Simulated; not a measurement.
TlF built on the CsCl prototype, relaxed with r2SCAN, was run in a PAW code under altered settings. All numbers are computed, without spin polarisation but where a row says otherwise.

```
Tl F
1.0
     3.36008    0.00000    0.00000
     0.00000    3.36008    0.00000
     0.00000    0.00000    3.36008
Tl F
1 1
Direct
  0.00000 0.00000 0.00000
  0.50000 0.50000 0.50000
```

The base run's other keys:
```yaml
kpoints:
  mp_grid: { grid: [4, 4, 4] }
hamiltonian:
  xc: hse06
scf:
  occupations: { method: fixed }
  n_extra_bands: 4
```

It takes 11 iterations with 739 plane waves at 420 eV and 10 k points, and leaves a mean stress of +2.25 GPa. The gap over this mesh is 1.836 eV.

Outcomes, with energy and stress as changes against the base:
```csv
setting,outcome,ΔF (meV/atom),Δ mean stress (GPa),gap on the mesh (eV),iterations
"PBE hybrid, exx coeff 0.4, unscreened",converged,–,-0.7,3.132,15
"PBE hybrid, exx coeff 0.1, omega 0.1 1/Å",converged,–,+0.5,1.688,10
"PBE hybrid, exx coeff 0.75, omega 0.5 1/Å",converged,–,-1.2,1.667,17
"scf.exx.q_mesh: [5, 5, 5]",refused,–,–,–,–
basis.ecutrho_ratio: 2,"converged, warned",+3.9,+0.3,1.839,11
scf.mixing.ndim: 2,converged,0.0,0.0,1.836,13
```
A dash marks a value that wasn't obtained or can't be compared. Stress is positive in compression.

- PBE hybrid, exx coeff 0.4, unscreened. That is 40 % exact exchange, at all ranges, against HSE06's 25 % screened at 0.208 1/Å. The mean stress moves by -0.7 GPa and the gap on the mesh by +1.296 eV (to 3.132). Totals of different functionals aren't comparable.
- PBE hybrid, exx coeff 0.1, omega 0.1 1/Å. That is 10 % exact exchange, screened with ω = 0.1 1/Å, against HSE06's 25 % screened at 0.208 1/Å. The mean stress moves by +0.5 GPa and the gap on the mesh by -0.148 eV (to 1.688). Totals of different functionals aren't comparable. The program warns that on this mesh the truncation of the exchange isn't bounded, so part of the change can be an error of the mesh.
- PBE hybrid, exx coeff 0.75, omega 0.5 1/Å. That is 75 % exact exchange, screened with ω = 0.5 1/Å, against HSE06's 25 % screened at 0.208 1/Å. The mean stress moves by -1.2 GPa and the gap on the mesh by -0.169 eV (to 1.667). Totals of different functionals aren't comparable.
- scf.exx.q_mesh: [5, 5, 5]. The input is refused before any iteration. Error: invalid value for `scf.exx.q_mesh`: must divide elementwise kpoints.mp_grid.grid
- basis.ecutrho_ratio: 2. The free energy moves by +3.9 meV an atom, the mean stress by +0.3 GPa and the gap on the mesh by +0.003 eV (to 1.839). A density grid this coarse aliases the density, so the change is an error. Warned: cutoff below recommended.

Within 1 meV an atom, 0.1 GPa and 0.005 eV of the base stay: scf.mixing.ndim: 2.

Spin-orbit coupling is left out; in compounds of Pb, Bi, Tl or Hg it can lower a gap by up to about 1 eV, split its edges or invert the bands.

The program warns that its thresholds are loose for a hybrid's stress.

The meshes of the hybrids are coarse, so their gaps aren't converged to the digits shown.

Timing: 6 of the runs behind this (inputs of 2 atoms) needed 11 to 15 s of wall time each (median 13 s), on 4 threads (processor not recorded). For example: HSE06 single point, 15 s. Launch command: `dft run input.yaml --threads 4 --pin off --max-ram 3686MiB --backend cpu --events-out ev --progress --plain --runs-dir out`. The program was a development build.
